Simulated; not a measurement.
Level of theory: DFT PBE, scalar-relativistic, plane waves, PAW. All cells share a 420 eV cutoff and Γ-centred k meshes spaced at most about 0.3 Å⁻¹ (about 0.25 or finer for metals, 2π included). No spin polarisation.

These are static total energies at zero pressure.

Compare these two cells of Ta₂Sn₃, each relaxed at this level.

A.

```cif
data_structure
_symmetry_space_group_name_H-M 'P4/mbm'
_symmetry_Int_Tables_number 127
_cell_length_a 7.4346
_cell_length_b 7.4346
_cell_length_c 3.9559
_cell_angle_alpha 90.000
_cell_angle_beta 90.000
_cell_angle_gamma 90.000
_cell_volume 218.65
loop_
_atom_site_label
_atom_site_type_symbol
_atom_site_symmetry_multiplicity
_atom_site_Wyckoff_symbol
_atom_site_fract_x
_atom_site_fract_y
_atom_site_fract_z
_atom_site_occupancy
Ta1 Ta 4 g 0.36035 0.86035 0.00000 1
Sn1 Sn 4 h 0.84488 0.34488 0.50000 1
Sn2 Sn 2 a 0.00000 0.00000 0.00000 1
```

B.

```cif
data_structure
_symmetry_space_group_name_H-M 'P-3m1'
_symmetry_Int_Tables_number 164
_cell_length_a 4.8946
_cell_length_b 4.8946
_cell_length_c 5.7334
_cell_angle_alpha 90.000
_cell_angle_beta 90.000
_cell_angle_gamma 120.000
_cell_volume 118.95
loop_
_atom_site_label
_atom_site_type_symbol
_atom_site_symmetry_multiplicity
_atom_site_Wyckoff_symbol
_atom_site_fract_x
_atom_site_fract_y
_atom_site_fract_z
_atom_site_occupancy
Ta1 Ta 2 d 0.66667 0.33333 0.90563 1
Sn1 Sn 1 a 0.00000 0.00000 0.00000 1
Sn2 Sn 2 d 0.66667 0.33333 0.39278 1
```

Question: Which is lower in energy, and by how much?

Answer: B is lower, by 66 meV/atom. A has space group P4/mbm (No. 127), 21.9 Å³/atom and no gap on its mesh; B has space group P-3m1 (No. 164), 23.8 Å³/atom and no gap. Counting all near atoms (those within 1.25 times the shortest distance at each site; a plus sign parts nearer from farther groups; a slash parts the counts of unlike sites), A has Ta 9, Sn 6+5/4+8 and B has Ta 11, Sn 6/8. The lower one is the more open, so pressure narrows the difference. Even the lower one lies +0.14 eV/atom against the reference forms of the elements (uncorrected), so neither is stable at this level. In A, around Ta lie 8 Sn at 2.87–2.95 Å and 1 Ta at 2.94 Å; around Sn on a site of symmetry m2m lie 6 Ta at 2.93–2.95 Å and 5 Sn at 3.26–3.44 Å; Sn on a site of symmetry 4/m has 4 Ta at 2.87 Å and 8 Sn at 3.44 Å. In B, Ta has 5 Sn at 2.79–2.94 Å, 3 Ta at 3.03 Å and 3 Sn at 3.30 Å; around Sn on a site of symmetry -3m lie 6 Ta at 2.88 Å and 6 Sn at 3.61 Å; Sn on a site of symmetry 3m is surrounded by 2 Ta at 2.79–2.94 Å, 3 Sn at 3.08 Å, 3 Ta at 3.30 Å and 3 Sn at 3.61 Å. Both come from invented guesses.

These runs have no spin–orbit coupling, which can matter for Ta. Cells relaxed within their symmetry can be saddle points.
